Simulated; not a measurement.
All numbers below come from DFT PBE, scalar-relativistic, plane waves, PAW. Cutoff 420 eV, Γ-centred 10×10×4 mesh (12-atom cell), Gaussian smearing of 0.02 eV, no spin polarisation.

Formation energies are uncorrected and count from the elements' standard states at the same level.

Q: Give a relaxed trial structure of a tetragonal semiconductor that holds Al and 2 more elements, with a gap near 0.7 eV, a formation energy near −1.24 eV/atom and a density near 4.04 g/cm³, in a cell of 12 atoms. Its symmetry should be P4/mmm (No. 123).

A: ScAl5N6, space group P4/mmm (No. 123). Sc is surrounded by 4 N at 2.09 Å, 2 N at 2.22 Å, 4 Sc at 2.96 Å and 8 Al at 3.04 Å; around Al on a site of symmetry 4mm lie 6 N at 2.00–2.20 Å, 8 Al at 2.90–2.96 Å and 4 Sc at 3.04 Å; Al on a second site of symmetry 4mm has 6 N at 1.99–2.09 Å; around N on a site of symmetry 4mm lie 6 Al at 2.00–2.09 Å; 4 more sites not described.

```
Sc Al N
1.0
     2.96012    0.00000    0.00000
     0.00000    2.96012    0.00000
     0.00000    0.00000   12.39007
Sc Al N
1 5 6
Direct
  0.50000 0.50000 0.50000
  0.00000 0.00000 0.67740
  0.50000 0.50000 0.83932
  0.00000 0.00000 0.00000
  0.50000 0.50000 0.16068
  0.00000 0.00000 0.32260
  0.00000 0.00000 0.83890
  0.50000 0.50000 0.00000
  0.00000 0.00000 0.16110
  0.50000 0.50000 0.32092
  0.00000 0.00000 0.50000
  0.50000 0.50000 0.67908
```

The volume per atom is 9.05 Å³, the density is 4.04 g/cm³ and the formation energy is −1.238 eV/atom. The gap on the 10×10×4 mesh of the 12-atom cell is 0.74 eV.

The cell was found from a structure generator's guess, not taken from experiment. The answer needn't be unique; the calculation gave this one.

Kohn–Sham gaps at this level usually fall short of measured ones. A structure relaxed within its symmetry needn't be a true minimum. Another cell of ScAl5N6 relaxed alike, in P-3m1, lies 22 meV/atom lower, so this cell isn't the stable form at this level.

Wall time of the runs with 12 atoms in the input, where recorded: PBE single point, 14 s; PBE cell relaxation (3 runs), 82 s to 2.5 min each. They ran on one thread of Intel Xeon at 2.5 GHz (Skylake/Cascade Lake). Launch command: `dft run input.yaml --threads 1 --pin off --max-ram 2560MiB --backend cpu --events-out ev --progress --plain --runs-dir out`. This isn't a like-for-like benchmark. The hosts were shared, and the program was a development build.
